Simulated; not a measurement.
# Cu3Ni: a closer look at a trial structure, part 2 of 2

Aim: for this structure of Cu3Ni, repeat the electronic structure at other levels of theory.

DFT PBE, scalar-relativistic, plane waves, PAW. The steps go on from the part before.

### 3 The same geometry with LDA

input.yaml

```yaml
crystal:
  lattice:
    - [3.5961086565, 0.0, 0.0]
    - [0.0, 3.5961086565, 0.0]
    - [0.0, 0.0, 3.5961086565]
  atoms:
    - { symbol: Cu, position: [0.0, 0.5, 0.5] }
    - { symbol: Cu, position: [0.5, 0.0, 0.5] }
    - { symbol: Cu, position: [0.5, 0.5, 0.0] }
    - { symbol: Ni, position: [0.0, 0.0, 0.0] }
basis:
  ecutwfc: 420
kpoints:
  mp_grid: { grid: [14, 14, 14] }
  band_path:
    path:
      - [[0.0, 0.0, 0.0], [0.0, 0.5, 0.0], [0.5, 0.5, 0.0], [0.0, 0.0, 0.0], [0.5, 0.5, 0.5], [0.0, 0.5, 0.0]]
      - [[0.5, 0.5, 0.5], [0.5, 0.5, 0.0]]
    npoints: 14
hamiltonian:
  xc: lda
scf:
  occupations: { method: gaussian, width: 0.1 }
  n_extra_bands: 10
output:
  forces: true
  stress: true
  eigenvalues: true
  populations: true
  dos: { projected: true, de: 0.02, nscf_kmesh: { grid: [17, 17, 17] } }
  bader: true
  write_density: true
  write_potential: true
  elf: true
  volumetric_format: npy
```

Run with:

```bash
$ dft run input.yaml --threads 1 --pin off --max-ram 2560MiB --backend cpu --events-out ev --progress --plain --runs-dir out
```

The program printed:

```text
Warning: RAYON_NUM_THREADS=1 ignored (pool sized by the plan → 1); use --threads N
scf.n_extra_bands = 10 over 38 filled bands (N_el = 75.0): the run solves 48 bands
Engine: dft, aarch64-unknown-linux-gnu
Pseudopotentials: kind: paw
Pseudopotential: Cu, paw, valence charge 19, recommended cutoff 420 eV (normal), Cu.paw
Pseudopotential: Ni, paw, valence charge 18, recommended cutoff 420 eV (normal), Ni.paw
Functional definition: SPW92
  exchange = slater_x
  correlation = pw_c
Crystal: 4 atoms, lattice volume = 46.505 Å³
Basis set: ecut = 420 eV, 925 PW (Γ)
Bands: 48, of which v1, the nominal top of the filled ones, is band 38 counted from 1 (37 counted from 0)
Symmetry: 48 space group operations
Space group: Pm-3m (ITA 221), of the structure as read, at distance tolerance 3.6e-5 Å
k-points: 120 of 2744
Non-local potential: Cu, projectors of the file, l = 0: 3, l = 1: 2, l = 2: 3, l = 3: 1
Non-local potential: Ni, projectors of the file, l = 0: 3, l = 1: 2, l = 2: 3, l = 3: 1
PAW form: soft (Blöchl's): semilocal exchange-correlation on the pseudo side does not see the compensation charge
PAW frozen core: Cu, regenerated for the run's functional, and the local potential with it (the file was generated under x = pbe(κ = 0.804, μ = 0.2195149727645171), c = pbe(β = 0.06672455060314922))
PAW frozen core: Ni, regenerated for the run's functional, and the local potential with it (the file was generated under x = pbe(κ = 0.804, μ = 0.2195149727645171), c = pbe(β = 0.06672455060314922))
PAW one-centre angular grid: Cu, 590 points (default); XC on 64 Gauss nodes
PAW one-centre angular grid: Ni, 590 points (default); XC on 64 Gauss nodes
Initial density: superposition of atomic densities (neutral atoms: chi_scale 0, normalization atom), corrected by the library's trained network
Initial wavefunctions: pseudopotential atomic-orbital guess
Functional: x = slater, c = lda
SCF iter   1: F=—  HF=-25440.337162 eV  |F-HF|=—  |Δ(HF+E_count)|=         —  Δρ=2.33e-2  dr2=1.19e-1  ethr=1.77e-3  ⟨swp⟩=5.1  Hψ=18746  notcnv=0  defer=169
preconditioner: auto → Kerker (q_TF=auto, 2.955 Å⁻¹)  [metal: Δε(μ)=0.008 eV  Ē_g=11.594 eV  σ=0.100 eV  W_gap=0.04  n_scr=18 (ndim 8)  ℏωp=35.7 eV  f_vac=0.000  D(μ)=1.90/eV (n_scr^D=18)]
SCF iter   2: F=—  HF=-25440.310297 eV  |F-HF|=—  |Δ(HF+E_count)|=   2.69e-2  Δρ=3.64e-3  dr2=1.85e-3  ethr=1.58e-4  ⟨swp⟩=2.0  Hψ=9753  notcnv=0  defer=489
SCF iter   3: F=—  HF=-25440.309416 eV  |F-HF|=—  |Δ(HF+E_count)|=   8.81e-4  Δρ=2.54e-3  dr2=1.48e-3  ethr=2.47e-6  ⟨swp⟩=2.1  Hψ=9514  notcnv=0  defer=489
SCF iter   4: F=—  HF=-25440.308982 eV  |F-HF|=—  |Δ(HF+E_count)|=   4.34e-4  Δρ=3.45e-4  dr2=5.21e-5  ethr=1.97e-6  ⟨swp⟩=1.0  Hψ=5358  notcnv=0  defer=489
SCF iter   5: F=—  HF=-25440.309008 eV  |F-HF|=—  |Δ(HF+E_count)|=   2.57e-5  Δρ=1.75e-4  dr2=1.91e-5  ethr=6.95e-8  ⟨swp⟩=2.1  Hψ=7868  notcnv=0  defer=489
SCF iter   6: F=—  HF=-25440.309006 eV  |F-HF|=—  |Δ(HF+E_count)|=   1.14e-6  Δρ=5.16e-5  dr2=8.03e-7  ethr=2.55e-8  ⟨swp⟩=1.0  Hψ=5254  notcnv=0  defer=489
SCF iter   7: F=—  HF=-25440.309007 eV  |F-HF|=—  |Δ(HF+E_count)|=   7.66e-7  Δρ=1.52e-5  dr2=1.40e-7  ethr=1.33e-10  ⟨swp⟩=13.0  Hψ=45518  notcnv=0
SCF iter   8: F=-25440.309007 eV  HF=-25440.309007 eV  |F-HF|=1.31e-8  |Δ(HF+E_count)|=   1.62e-8  Δρ=5.30e-6  dr2=1.56e-8  ethr=1.33e-10  ⟨swp⟩=7.8  Hψ=32907  notcnv=0
SCF 1 converged in 8 iterations: F = -25440.309007 eV  dr2 = 1.56e-8
NSCF: frozen V_eff on 86 k-points
NSCF: frozen V_eff on 165 k-points
SCF converged after 8 iterations
Free energy (F): -25440.309007 eV
Harris-Foulkes:  -25440.309007 eV  (|F-HF|=1.31e-8)
Internal energy: -25440.299766 eV  (E = F + TS)
E sigma→0 (E₀):  -25440.304387 eV
Entropy (-TS):   -0.009241 eV (-2.310 meV/atom)
Fermi energy:    16.280127 eV
--- Per-component energies (eV) ---
  E_band       = -1383.023599
  E_kinetic    = 1185.206257
  E_local      = -15633.507029  (includes V_loc(G=0)·N_el)
  E_nonlocal   = 1822.525540
  E_hartree    = 6791.361662
  E_xc         = -351.509380
  E_vxc        = -455.672765  (∫ρ·V_xc dr)
  E_paw        = -6344.214776  (= ΣΔE_a)
  E_vpaw       = -1884.303315  (= ΣTr[D̂ρ^β])
  E_aug_tail   = 0.000949  (compensation charges beyond the density's cutoff)
  E_ewald      = -12911.946091
  E_core_change = 1.783101  (= ΣΔE_core)
  E_smearing   = -0.009241  (= −TS)
  E_closure    = -0.000000  (closes the sum)
  Σ components = -25440.309007   (vs F -25440.309007, Δ=0.00e0)
--- Forces (eV/Å), atoms counted from 1 ---
  atom   1  Cu     0.00000000     0.00000000     0.00000000
  atom   2  Cu    -0.00000000    -0.00000000    -0.00000000
  atom   3  Cu     0.00000000     0.00000000    -0.00000000
  atom   4  Ni    -0.00000000     0.00000000    -0.00000000
  max |Σ_I F_I| component: 8.52e-29 eV/Å
--- Stress (GPa, compression-positive) ---
      -14.822772       0.000000       0.000000
        0.000000     -14.822772      -0.000000
        0.000000       0.000000     -14.822772
  P = ⅓ Tr σ = -14.8228 GPa (-148.228 kbar)
--- Band table (eV; the first three rows and the last of 120) ---
  k-point 0: bands = ["-95.2305", "-95.2150", "-95.2150", "-85.3493", "-53.0818", "-53.0818", "-53.0818", "-53.0199", "-53.0199", "-53.0199", "-53.0004", "-53.0004", "-53.0004", "-46.1856", "-46.1856", "-46.1856", "7.2383", "11.5883", "11.8564", "11.8564", "12.2119", "12.2119", "12.2119", "13.7173", "13.7173", "13.7173", "14.4871", "14.4871", "14.9303", "15.0633", "15.0633", "15.0633", "15.8402", "15.8402", "16.1523", "16.1523", "16.1523", "18.2118", "18.2118", "18.2118", "24.1266", "24.1266", "24.2864", "29.6823", "29.6823", "29.6823", "30.0898", "30.0898"]
  k-point 1: bands = ["-95.2302", "-95.2152", "-95.2150", "-85.3493", "-53.0813", "-53.0813", "-53.0809", "-53.0200", "-53.0200", "-53.0199", "-53.0014", "-53.0008", "-53.0008", "-46.1857", "-46.1856", "-46.1856", "7.3014", "11.6079", "11.8639", "11.8891", "12.2283", "12.2298", "12.2298", "13.6996", "13.7286", "13.7286", "14.4679", "14.4911", "14.9126", "14.9903", "14.9903", "15.0634", "15.8134", "15.8270", "16.0631", "16.0631", "16.1513", "17.8487", "18.4059", "18.4059", "24.1467", "24.2393", "24.6871", "29.4230", "29.4230", "29.4305", "29.8291", "30.0439"]
  k-point 2: bands = ["-95.2297", "-95.2157", "-95.2150", "-85.3493", "-53.0798", "-53.0798", "-53.0782", "-53.0204", "-53.0204", "-53.0200", "-53.0042", "-53.0018", "-53.0018", "-46.1859", "-46.1856", "-46.1856", "7.4896", "11.6520", "11.8888", "11.9844", "12.2763", "12.2834", "12.2834", "13.6478", "13.7601", "13.7601", "14.4116", "14.5020", "14.7868", "14.7868", "14.8596", "15.0635", "15.7199", "15.7900", "15.8751", "15.8751", "16.1484", "17.0360", "18.8978", "18.8978", "24.2086", "24.3088", "25.9044", "28.5584", "28.5584", "28.8059", "29.1840", "30.2735"]
  k-point 119: bands = ["-95.2201", "-95.2201", "-95.2201", "-85.3492", "-53.1181", "-53.0594", "-53.0594", "-53.0594", "-53.0184", "-53.0184", "-52.9926", "-52.9926", "-52.9926", "-46.1864", "-46.1864", "-46.1864", "11.5384", "11.5384", "11.5384", "11.5544", "13.4497", "13.4497", "13.4497", "13.6904", "13.6904", "13.6904", "13.9423", "13.9423", "14.9283", "14.9283", "14.9283", "15.4658", "15.7312", "15.7312", "15.7312", "15.7784", "15.7784", "15.7784", "15.9533", "15.9533", "20.7357", "20.7357", "20.7357", "21.0934", "37.8948", "37.9635", "37.9635", "37.9635"]
--- Löwdin populations: 4 sites ---
  site symbol       q [e]
     0     Cu     18.7953
     1     Cu     18.7953
     2     Cu     18.7953
     3     Ni     17.9154
  spilling = 0.009316 (of n_electrons = 75.000000)
--- Bader charges: 4 sites ---
  site symbol  charge [e]  shift [e]
     0     Cu      0.0186     0.0001
     1     Cu      0.0186     0.0001
     2     Cu      0.0186     0.0001
     3     Ni     -0.0557     0.0004
  estimated error of the sums over rays = 5.4e-5 e
```

Wall time 61 s (1 thread of Arm Neoverse V2, shared host); peak memory 0.49 GiB.

By site:

| atom | Löwdin electrons | Bader charge (e) | Bader volume (Å³) |
| --- | --- | --- | --- |
| Cu1 | 18.80 | +0.02 | 11.6 |
| Cu2 | 18.80 | +0.02 | 11.6 |
| Cu3 | 18.80 | +0.02 | 11.6 |
| Ni4 | 17.92 | -0.06 | 11.8 |

The Löwdin counts miss 0.70 of the 75 electrons, which the atomic orbitals do not span, so they are no charges.

bands.tsv at the labelled points (eV, zero at the Fermi level; the bands nearest the Fermi level):

| point | band 35 | band 36 | band 37 | band 38 | band 39 | band 40 | band 41 | band 42 |
| --- | --- | --- | --- | --- | --- | --- | --- | --- |
| Γ | -0.13 | -0.13 | -0.13 | 1.93 | 1.93 | 1.93 | 7.85 | 7.85 |
| X | -1.10 | -0.70 | -0.69 | -0.15 | 6.79 | 6.79 | 6.87 | 6.87 |
| M | -0.91 | -0.78 | 0.05 | 0.05 | 0.78 | 0.95 | 10.05 | 10.42 |
| Γ | -0.13 | -0.13 | -0.13 | 1.93 | 1.93 | 1.93 | 7.85 | 7.85 |
| R | -0.55 | -0.50 | -0.50 | -0.50 | -0.33 | -0.33 | 4.46 | 4.46 |
| X | -1.10 | -0.70 | -0.69 | -0.15 | 6.79 | 6.79 | 6.87 | 6.87 |
| R | -0.55 | -0.50 | -0.50 | -0.50 | -0.33 | -0.33 | 4.46 | 4.46 |
| M | -0.91 | -0.78 | 0.05 | 0.05 | 0.78 | 0.95 | 10.05 | 10.42 |

States per cell in windows of 1 eV, from dos.tsv and pdos.tsv (zero at the Fermi level):

```
from  to  total  Cu 4s  Cu 3d  Ni 3d
  -8  -7   0.40   0.31   0.01   0.00
  -7  -6   0.61   0.45   0.05   0.01
  -6  -5   0.98   0.55   0.23   0.04
  -5  -4   3.72   0.66   2.48   0.31
  -4  -3   8.67   0.20   7.63   0.68
  -3  -2  12.86   0.27  11.21   1.15
  -2  -1   6.50   0.12   5.35   0.76
  -1   0   9.02   0.34   2.36   6.04
   0   1   1.18   0.32   0.25   0.35
   1   2   1.25   0.31   0.15   0.27
   2   3   1.03   0.25   0.08   0.11
   3   4   0.79   0.15   0.04   0.05
   4   5   0.79   0.23   0.03   0.04
   5   6   1.14   0.40   0.04   0.05
```

Below -8 eV lie 32 or so more states.

Density in a lattice plane of the grid's cell (edges 3.60 and 3.60 Å, at 0.000 of the third edge), which holds Cu and Ni.

Values in e/Å³, 12 rows by 12 columns:
```
28.59 14.26  2.45  0.54  0.22  0.18  0.18  0.18  0.22  0.54  2.45 14.26
 3.99  2.45  0.77  0.35  0.24  0.22  0.20  0.22  0.24  0.35  0.77  2.45
 0.69  0.54  0.35  0.29  0.34  0.54  0.70  0.54  0.34  0.29  0.35  0.54
 0.22  0.22  0.24  0.34  0.78  2.50  4.11  2.50  0.78  0.34  0.24  0.22
 0.18  0.18  0.22  0.54  2.50 15.35 31.76 15.35  2.50  0.54  0.22  0.18
 0.20  0.18  0.20  0.70  4.11 31.76 69.81 31.76  4.11  0.70  0.20  0.18
 0.18  0.18  0.22  0.54  2.50 15.35 31.76 15.35  2.50  0.54  0.22  0.18
 0.22  0.22  0.24  0.34  0.78  2.50  4.11  2.50  0.78  0.34  0.24  0.22
 0.69  0.54  0.35  0.29  0.34  0.54  0.70  0.54  0.34  0.29  0.35  0.54
 3.99  2.45  0.77  0.35  0.24  0.22  0.20  0.22  0.24  0.35  0.77  2.45
28.59 14.26  2.45  0.54  0.22  0.18  0.18  0.18  0.22  0.54  2.45 14.26
60.62 28.59  3.99  0.69  0.22  0.18  0.20  0.18  0.22  0.69  3.99 28.59
```
Columns run along the first of these edges and rows up along the second, over one cell in 12 and 12 even steps from the bottom left corner. Atoms in the plane (fractional): Cu at (0.50, 0.50), Ni at (0.00, 0.00).

ELF in the same plane.

Ten even steps from '0' (0.16) to '9' (0.93):
```
654210000000000000001245
432210000000000000001223
221100000000000000000112
100000000000000000000000
000000000000000000000000
000000000000000000000000
000000000011211000000000
000000000134543100000000
000000001358985310000000
000000001369996310000000
000000001358985310000000
000000000134543100000000
000000000011211000000000
000000000000000000000000
000000000000000000000000
100000000000000000000000
221100000000000000000112
432210000000000000001223
654210000000000000001245
764310000000000000001346
```
Columns run along the first of these edges and rows up along the second, over one cell in 24 and 20 even steps from the bottom left corner. Atoms in the plane (fractional): Cu at (0.50, 0.50), Ni at (0.00, 0.00).

Both are smooth fields of the valence electrons: close to the nuclei they are not physical.

### 4 The levels side by side

| level | gap (eV) | pressure (GPa) | CPU time | against the first |
| --- | --- | --- | --- | --- |
| PBE | 0.00 | 0.0 | 55 s | × 1 |
| r2SCAN | 0.00 | -7.0 | 94 s | × 1.7 |
| LDA | 0.00 | -14.8 | 61 s | × 1.1 |

All at the geometry relaxed with the first.

### 5 Outcome

This closing draws on all 2 parts.

| quantity | value |
| --- | --- |
| gap (r2SCAN) | none (metal) |
| states at the Fermi level (r2SCAN) | 2.32 per eV per cell |
| Bader charges (r2SCAN) | Cu +0.02, Ni -0.07 e |
| gap (LDA) | none (metal) |
| states at the Fermi level (LDA) | 2.44 per eV per cell |
| Bader charges (LDA) | Cu +0.02, Ni -0.06 e |

**Reading.** All levels find a metal. At this fixed cell LDA gives -14.8 GPa, so it would relax to a smaller volume. The final runs have no spin polarisation, so a magnetic state may lie lower.
